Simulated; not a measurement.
# Ba₂In₂SbH₃ polymorphs, one row open

These are results of an electronic-structure code, DFT PBE, scalar-relativistic, plane waves, PAW, not measurements. All cells share a 420 eV cutoff and Γ-centred k meshes spaced about 0.3 Å⁻¹ or finer (0.25 for metals, 2π included). No spin polarisation.

Temperature and zero-point effects are left out. Rows are sorted by volume; energies count from the lowest form computed. Coordination counts H or Sb atoms around Ba and In (for each partner element, those within 1.25 times its shortest distance or 1.15 times the sum of covalent radii, where it is the nearest in units of that sum or under 1.3; a plus sign parts groups by distance over the sum of covalent radii; a slash parts the counts of unlike sites).

```
row   form    source  atoms      coordination  V (Å³/atom)  gap on mesh (eV)  ΔE (meV/atom)
  1   R-3m  invented      8        Ba 8, In 3         25.6                 0              0
  2   P3m1  invented      8  Ba 6/3+6, In 1/3         25.9                 0              ?
  3   P3m1  invented      8    Ba 4/3+4, In 3         26.3                 0            121
  4  P-3m1  invented      8      Ba 3+3, In 3         27.1                 0             92
  5   R-3m  invented      8        Ba 3, In 3         32.1              1.00            133
```

The cell of row 2:

```yaml
crystal:
  lattice:
    - [4.50812, 0.00000, 0.00000]
    - [-2.25406, 3.90415, 0.00000]
    - [0.00000, 0.00000, 11.76942]
  atoms:
    - { symbol: Ba, position: [0.33333, 0.66667, 0.55965] }
    - { symbol: Ba, position: [0.33333, 0.66667, 0.03536] }
    - { symbol: In, position: [0.00000, 0.00000, 0.81298] }
    - { symbol: In, position: [0.66667, 0.33333, 0.24657] }
    - { symbol: Sb, position: [0.00000, 0.00000, 0.35221] }
    - { symbol: H, position: [0.66667, 0.33333, 0.60630] }
    - { symbol: H, position: [0.66667, 0.33333, 0.90370] }
    - { symbol: H, position: [0.00000, 0.00000, 0.98322] }
```

**Question.** Estimate the missing energy, and say where the row ranks.

**Answer.** 109 meV/atom, which puts it above row 4 and below row 3. Counting H or Sb atoms around Ba and In, row 2 has Ba 6/3+6, In 1/3 and the lowest form (row 1) has Ba 8, In 3.

An observed structure of this formula, if there is one, may be missing.

For metals, differences of a few meV/atom aren't resolved. These runs have no spin–orbit coupling, which can matter for Sb. Kohn–Sham gaps at this level usually fall short of measured ones. The missing spin–orbit coupling can work the other way here. The zero gap of P-3m1 may come from the functional, which often closes small gaps, or the cell may be a true semimetal. With hydrogen, zero-point motion can shift such differences by 10 meV/atom or more. Cells relaxed within their symmetry can be saddle points. Some structure types and database cells were kept out of the candidates from the start, so a known form may be missing.

Timing: 10 of the runs behind this (inputs of 8 atoms; 2 unconverged or failed) lasted 42 s to 9.2 min of wall time each (median 86 s), on one thread of Arm Neoverse V1. Launch command: `dft run input.yaml --threads 1 --pin off --max-ram 2560MiB --backend cpu --events-out ev --progress --plain --runs-dir out`. The hosts were shared with other jobs. The program was a development build.
